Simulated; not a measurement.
A trial cell of In7S, before relaxation:

```cif
data_structure
_symmetry_space_group_name_H-M 'P 1'
_symmetry_Int_Tables_number 1
_cell_length_a 5.9261
_cell_length_b 5.9261
_cell_length_c 6.6277
_cell_angle_alpha 90.000
_cell_angle_beta 90.000
_cell_angle_gamma 90.000
_cell_volume 232.76
loop_
_atom_site_label
_atom_site_type_symbol
_atom_site_fract_x
_atom_site_fract_y
_atom_site_fract_z
_atom_site_occupancy
In1 In 0.00000 0.50000 0.50000 1
In2 In 0.50000 0.00000 0.50000 1
In3 In 0.69128 0.69128 0.00000 1
In4 In 0.30872 0.30872 0.00000 1
In5 In 0.30872 0.69128 0.00000 1
In6 In 0.69128 0.30872 0.00000 1
In7 In 0.50000 0.50000 0.50000 1
S1 S 0.00000 0.00000 0.00000 1
```

Theory: DFT PBE, scalar-relativistic, plane waves, PAW. Cutoff 420 eV, Gaussian smearing, Γ-centred meshes. Cell and atoms relax first on a coarse mesh, the cell is then made exact in the group found at 0.06 to 0.08 Å, and last on a converged mesh; the steps can't lower the symmetry of their start. No spin polarisation.

A guess keeps its type if space group and coordination stay and the shape of the cell changes little (axis ratios within about 15 %, angles within 6°); the volume may change.

Problem. Does it keep its structure type, or change into something else?

Solution. It doesn't keep its type. The symmetry stays P4/mmm (No. 123). The volume per atom stays near 29.0 Å³. The shortest distance goes from 2.27 Å (In–In) to 2.68 Å (In–S). The ratio c/a of the conventional cell changes by a factor of 0.56. Counting neighbours within 15 % of an atom's shortest distance, the start has In 2/3/4, S 4 and the end In 1/10/12, S 4. In detail, at the end In on a site of symmetry mmm is surrounded by 10 In at 3.40–3.58 Å; In on a site of symmetry m2m has 1 S at 2.68 Å, 8 In at 3.29–3.40 Å and 2 In at 3.79 Å; S has 4 In at 2.68 Å; 1 more site not described.

```cif
data_structure
_symmetry_space_group_name_H-M 'P4/mmm'
_symmetry_Int_Tables_number 123
_cell_length_a 7.1661
_cell_length_b 7.1661
_cell_length_c 4.5147
_cell_angle_alpha 90.000
_cell_angle_beta 90.000
_cell_angle_gamma 90.000
_cell_volume 231.85
loop_
_atom_site_label
_atom_site_type_symbol
_atom_site_symmetry_multiplicity
_atom_site_Wyckoff_symbol
_atom_site_fract_x
_atom_site_fract_y
_atom_site_fract_z
_atom_site_occupancy
In1 In 2 e 0.00000 0.50000 0.50000 1
In2 In 4 j 0.73561 0.73561 0.00000 1
In3 In 1 d 0.50000 0.50000 0.50000 1
S1 S 1 a 0.00000 0.00000 0.00000 1
```

The last run used a 4×4×8 mesh (in the run's order of axes) for its 8-atom cell and Gaussian smearing of 0.10 eV. A structure relaxed within its symmetry needn't be a true minimum. Another cell of the same search, in P-3m1, lies 81 meV/atom lower, so this cell isn't the stable form at this level.

In counts of neighbours, a slash parts the counts of unlike sites.

Time and hardware: 3 of the runs behind this (PBE cell relaxation; inputs of 8 to 16 atoms) took 52 s to 6.7 min of wall time each, on one thread of Intel Xeon 6975P-C (Granite Rapids). Launch command: `dft run input.yaml --threads 1 --pin off --max-ram 2560MiB --backend cpu --events-out ev --progress --plain --runs-dir out`. The hosts were shared, so the times are rough. The program was a development build.
